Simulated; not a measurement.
The elements of this relaxed trial crystal are hidden behind letters.

```
lattice vectors (Å)
  -2.9635    2.9635    2.9635
   2.9635   -2.9635    2.9635
   2.9635    2.9635   -2.9635
fractional positions
X 0.0000 0.0000 0.5000
X 0.0000 0.5000 0.0000
X 0.5000 0.0000 0.0000
X 0.5000 0.5000 0.5000
Z 0.0000 0.0000 0.0000
```

Computed with DFT PBE, scalar-relativistic, plane waves, PAW. Cutoff 420 eV, Γ-centred 8×8×8 mesh (5-atom cell), Gaussian smearing of 0.02 eV, no spin polarisation.

```
Space group                              : Im-3m (No. 229)
Conventional cell                        : a = 5.927 Å
Volume per atom                          : 20.82 Å³
Density                                  : 0.89 g/cm³
Formation energy                         : −0.106 eV/atom
Gap on the 8×8×8 mesh of the 5-atom cell : 0.34 eV
```

Energies are uncorrected and count from the elements' standard states at the same level.

Question: X is an s-block element of period 2 and Z is a p-block element of period 3. Which elements are they?

Answer: X = Li, Z = Si, so the formula is Li4Si. Density times volume gives a mean mass of 0.89 × 20.82/1.6605 = 11.2 u per atom, and this set has 11.2 u. Among the elements that the hints allow, noble gases aside, only these give it. Li is surrounded by 2 Si at 2.57 Å and 6 Li at 2.96 Å; Si is surrounded by 8 Li at 2.57 Å.

Kohn–Sham gaps at this level usually fall short of measured ones. A structure relaxed within its symmetry needn't be a true minimum. Another cell of the same search, in I4/m, lies 115 meV/atom lower, so this cell isn't the stable form at this level. Small gaps are read on the mesh alone, and bands can cross between its points.

Timing: 3 of the runs behind this (PBE cell relaxation; inputs of 5 atoms) needed 7.8 to 45 s of wall time each, on one thread of Intel Xeon Platinum 8259CL (Skylake/Cascade Lake). Launch command: `dft run input.yaml --threads 1 --pin off --max-ram 2560MiB --backend cpu --events-out ev --progress --plain --runs-dir out`. The hosts were shared, so the times are rough. The program was a development build.
